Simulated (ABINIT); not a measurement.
CrN:

```xyz
2
Lattice="2.6065 0.0000 0.0000 0.0000 2.6065 0.0000 0.0000 0.0000 2.6065" Properties=species:S:1:pos:R:3 pbc="T T T"
Cr    0.0000    0.0000    0.0000
N     1.3032    1.3032    1.3032
```

The cell comes from a database or a generator and needn't be the stable form of this composition.

Base run:

| Property | Result |
| --- | --- |
| Program | ABINIT 10.8.3 (patched build) |
| Functional | PBEsol |
| Potentials or basis | JTH PAW PBE v2.0 |
| Cutoff | 707 eV |
| k mesh | 10 × 10 × 10 |
| Occupations | fermi-dirac, width 0.05 eV |
| Spin | collinear spin, ferromagnetic start |
| Starting moments | [3.0, 0.0] μB |
| Hubbard terms | Cr d U = 8 eV |

Its results: band gap on the k mesh none (metal or under the smearing width); pressure 18.8 GPa; net moment 3.02 μB per cell; site moments Cr +3.45; N -0.43 μB.

Problem. The run is repeated on the same cell with these changes: hubbard terms from Cr d U = 8 eV to Cr d U = 6 eV. What comes out?

Solution. Band gap on the k mesh none (metal or under the smearing width); pressure 14.6 GPa; net moment 3.01 μB per cell; site moments Cr +3.34; N -0.38 μB.

Caveats: the PAW data sets were made with another functional, which shifts forces and pressure a little; a cell with one magnetic atom can't hold antiferromagnetic order, which such compounds often take.

Not every run made on this cell is shown here.

Of two timed runs behind this (PBEsol+U single point; inputs of 2 atoms), the shorter needed 66 s of wall time and the longer 74 s, on one thread of Arm Neoverse V2. Launch command: `abinit run.abi > log 2>&1`. The hosts were shared with other jobs.
